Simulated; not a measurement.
Orderings of BeCd3S4 on the zinc blende lattice

Level of theory: DFT PBE, scalar-relativistic, plane waves, PAW. All cells share a 420 eV cutoff and Γ-centred k meshes spaced about 0.3 Å⁻¹ or finer (0.25 for metals, 2π included). No spin polarisation.

Temperature and zero-point effects are left out. Each row is a relaxed arrangement of Be and Cd on shared sites of the zinc blende type. The column n gives the unlike atoms among the 12 nearest shared sites, averaged over those sites; energies count from the lowest row.

```csv
row,space group,source,atoms,n (of 12),V (Å³/atom),gap on mesh (eV),ΔE (meV/atom)
1,P-4m2 (No. 115),invented,8,4.00,22.69,1.42,?
2,I-42m (No. 121),invented,8,6.00,22.49,1.62,0.0
3,P-43m (No. 215),invented,8,6.00,22.57,1.64,18.6
```

The cell of row 1:

```yaml
crystal:
  lattice:
    - [3.93407, 0.00000, 0.00000]
    - [0.00000, 3.93407, 0.00000]
    - [0.00000, 0.00000, 11.72800]
  atoms:
    - { symbol: Be, position: [0.00000, 0.00000, 0.00000] }
    - { symbol: Cd, position: [0.00000, 0.00000, 0.50000] }
    - { symbol: Cd, position: [0.50000, 0.50000, 0.22671] }
    - { symbol: Cd, position: [0.50000, 0.50000, 0.77329] }
    - { symbol: S, position: [0.00000, 0.50000, 0.08894] }
    - { symbol: S, position: [0.50000, 0.00000, 0.91106] }
    - { symbol: S, position: [0.00000, 0.50000, 0.63664] }
    - { symbol: S, position: [0.50000, 0.00000, 0.36336] }
```

Problem. Estimate the missing energy, and say where the row ranks.

Solution. 46.9 meV/atom, above row 3, the highest. It has the fewest unlike neighbours and lies highest, so they lower the energy here. Rows 2 and 3 share n and still differ by 18.6 meV/atom, so farther pairs, strain or a change of electronic state count too. Row 1: Around Be lie 4 S at 2.23 Å; Cd on a site of symmetry -4m2 has 4 S at 2.54 Å; Cd on a site of symmetry 2mm has 4 S at 2.54–2.55 Å; around S on its first site lie 2 Be at 2.23 Å and 2 Cd at 2.55 Å; 1 more site not described.

Kohn–Sham gaps at this level usually fall short of measured ones. The lowest form computed is outside the table: Pmn2_1, 7 meV/atom below the lowest row. Only small cells were tried; in real samples the shared sites are often disordered. Some candidate types were left out of the draw beforehand, so a known form may be missing.

Time and hardware: 10 of the runs behind this (PBE cell relaxation; inputs of 8 to 16 atoms) needed 7.1 s to 5.2 min of wall time each (median 69 s), on one thread of Intel Xeon Platinum 8259CL (Skylake/Cascade Lake). Launch command: `dft run input.yaml --threads 1 --pin off --max-ram 2560MiB --backend cpu --events-out ev --progress --plain --runs-dir out`. The hosts were shared, and the program was a development build.
